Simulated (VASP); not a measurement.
# MoS₂: response to an epitaxial strain

MoS₂, R3m (no. 160), 9 atoms in the cell. OptB86b-vdW, relaxations at fixed in-plane lattice; PAW potentials Mo_sv, S (PBE set).

## Input

INCAR.step1:
```
AGGAC    = 0.0          
ALGO     = Normal         # electronic algorithm
EDIFF    = 1E-8           # SCF threshold, eV
EDIFFG   = -0.002         # ionic threshold
ENCUT    = 300            # plane-wave cutoff, eV
GGA      = MK             # functional
IBRION   = 2              # ionic algorithm
ISIF     = 3              # what is computed and relaxed
ISMEAR   = 0              # smearing method
KPAR     = 4            
LASPH    = T              # aspherical terms in the spheres
LCHARG   = F              # write CHGCAR
LREAL    = F              # projectors in reciprocal space
LUSE_VDW = T            
LWAVE    = F              # write WAVECAR
NELM     = 100            # most SCF steps
NSW      = 60             # ionic steps
PARAM1   = 0.1234       
PARAM2   = 1.0          
POTIM    = 0.5            # step
PREC     = Accurate       # precision mode
SIGMA    = 0.05           # smearing width, eV
```

INCAR.step2, as INCAR.step1 but for:
```
+ LATTICE_CONSTRAINTS = .FALSE. .FALSE. .TRUE.
```

KPOINTS:
```
Automatic mesh
0
Gamma
  6 6 1
  0 0 0
```

POSCAR.step1:
```
MoS2
1.0
    3.1600000000      0.0000000000      0.0000000000
   -1.5800000000      2.7366402800      0.0000000000
    0.0000000000      0.0000000000     18.4500000000
Mo S
3 6
Direct
    0.0000000000      0.0000000000      0.0000000000
    0.6666666700      0.3333333300      0.3333333300
    0.3333333300      0.6666666700      0.6666666700
    0.3333333300      0.6666666700      0.0836666700
    0.0000000000      0.0000000000      0.2500000000
    0.0000000000      0.0000000000      0.4170000000
    0.6666666700      0.3333333300      0.5833333300
    0.6666666700      0.3333333300      0.7503333300
    0.3333333300      0.6666666700      0.9166666700
```

POSCAR.step2:
```
MoS2
1.0
    3.1662555297      0.0000000000      0.0000000000
   -1.5831277649      2.7420577277      0.0000000000
    0.0000000000      0.0000000000     18.3156177150
Mo S
3 6
Direct
    0.0000000000      0.0000000000      0.0000865018
    0.6666666700      0.3333333300      0.3334198318
    0.3333333300      0.6666666700      0.6667531718
    0.3333333300      0.6666666700      0.0857347760
    0.0000000000      0.0000000000      0.2478453922
    0.0000000000      1.0000000000      0.4190681060
    0.6666666700      0.3333333300      0.5811787222
    0.6666666700      0.3333333300      0.7524014360
    0.3333333300      0.6666666700      0.9145120622
```

POSCAR.step4:
```
MoS2
1.0
    3.1029304191      0.0000000000      0.0000000000
   -1.5514652096      2.6872165731      0.0000000000
    0.0000000000      0.0000000000     18.3156177150
Mo S
3 6
Direct
    0.0000000000      0.0000000000      0.0000865018
    0.6666666700      0.3333333300      0.3334198318
    0.3333333300      0.6666666700      0.6667531718
    0.3333333300      0.6666666700      0.0857347760
    0.0000000000      0.0000000000      0.2478453922
    0.0000000000      1.0000000000      0.4190681060
    0.6666666700      0.3333333300      0.5811787222
    0.6666666700      0.3333333300      0.7524014360
    0.3333333300      0.6666666700      0.9145120622
```

POSCAR.step6:
```
MoS2
1.0
    3.1345929744      0.0000000000      0.0000000000
   -1.5672964872      2.7146371504      0.0000000000
    0.0000000000      0.0000000000     18.3156177150
Mo S
3 6
Direct
    0.0000000000      0.0000000000      0.0000865018
    0.6666666700      0.3333333300      0.3334198318
    0.3333333300      0.6666666700      0.6667531718
    0.3333333300      0.6666666700      0.0857347760
    0.0000000000      0.0000000000      0.2478453922
    0.0000000000      1.0000000000      0.4190681060
    0.6666666700      0.3333333300      0.5811787222
    0.6666666700      0.3333333300      0.7524014360
    0.3333333300      0.6666666700      0.9145120622
```

POSCAR.step8:
```
MoS2
1.0
    3.1979180850      0.0000000000      0.0000000000
   -1.5989590425      2.7694783049      0.0000000000
    0.0000000000      0.0000000000     18.3156177150
Mo S
3 6
Direct
    0.0000000000      0.0000000000      0.0000865018
    0.6666666700      0.3333333300      0.3334198318
    0.3333333300      0.6666666700      0.6667531718
    0.3333333300      0.6666666700      0.0857347760
    0.0000000000      0.0000000000      0.2478453922
    0.0000000000      1.0000000000      0.4190681060
    0.6666666700      0.3333333300      0.5811787222
    0.6666666700      0.3333333300      0.7524014360
    0.3333333300      0.6666666700      0.9145120622
```

POSCAR.step10:
```
MoS2
1.0
    3.2295806403      0.0000000000      0.0000000000
   -1.6147903201      2.7968988822      0.0000000000
    0.0000000000      0.0000000000     18.3156177150
Mo S
3 6
Direct
    0.0000000000      0.0000000000      0.0000865018
    0.6666666700      0.3333333300      0.3334198318
    0.3333333300      0.6666666700      0.6667531718
    0.3333333300      0.6666666700      0.0857347760
    0.0000000000      0.0000000000      0.2478453922
    0.0000000000      1.0000000000      0.4190681060
    0.6666666700      0.3333333300      0.5811787222
    0.6666666700      0.3333333300      0.7524014360
    0.3333333300      0.6666666700      0.9145120622
```

Commands (each step's output is kept before the next begins):
```
cat potpaw_PBE.64/Mo_sv/POTCAR potpaw_PBE.64/S/POTCAR > POTCAR
cp INCAR.step1 INCAR
cp POSCAR.step1 POSCAR
mpirun -np 4 vasp_std > vasp.out
# POSCAR: the relaxed cell with a and b scaled by 1
cp INCAR.step2 INCAR
cp POSCAR.step2 POSCAR
mpirun -np 4 vasp_std > vasp.out
cp CONTCAR POSCAR
mpirun -np 4 vasp_std > vasp.out
# POSCAR: the relaxed cell with a and b scaled by 0.98
cp POSCAR.step4 POSCAR
mpirun -np 4 vasp_std > vasp.out
cp CONTCAR POSCAR
mpirun -np 4 vasp_std > vasp.out
# POSCAR: the relaxed cell with a and b scaled by 0.99
cp POSCAR.step6 POSCAR
mpirun -np 4 vasp_std > vasp.out
cp CONTCAR POSCAR
mpirun -np 4 vasp_std > vasp.out
# POSCAR: the relaxed cell with a and b scaled by 1.01
cp POSCAR.step8 POSCAR
mpirun -np 4 vasp_std > vasp.out
cp CONTCAR POSCAR
mpirun -np 4 vasp_std > vasp.out
# POSCAR: the relaxed cell with a and b scaled by 1.02
cp POSCAR.step10 POSCAR
mpirun -np 4 vasp_std > vasp.out
cp CONTCAR POSCAR
mpirun -np 4 vasp_std > vasp.out
```

## Result

- d ln c / d ln a, c relaxed at each in-plane lattice: -0.60
- Biaxial modulus (GPa): 279

Cells held at set in-plane strains, c relaxed:

| In-plane strain (%) | c (Å) | In-plane stress (GPa, compression positive) | Energy (meV/atom) | Gap on the mesh (eV) |
|---|---|---|---|---|
| -2.0 | 18.5299 | 5.97 | 14.4 | 1.09 |
| -1.0 | 18.4154 | 2.89 | 4.0 | 1.04 |
| 0.0 | 18.3153 | 0.00 | 0.0 | 0.99 |
| 1.0 | 18.2043 | -2.68 | 2.4 | 0.91 |
| 2.0 | 18.0901 | -5.19 | 10.5 | 0.71 |

VASP 6.6.1 took 2986 s on 4 cores (Intel Xeon Platinum 8488C (Sapphire Rapids)), a shared host.
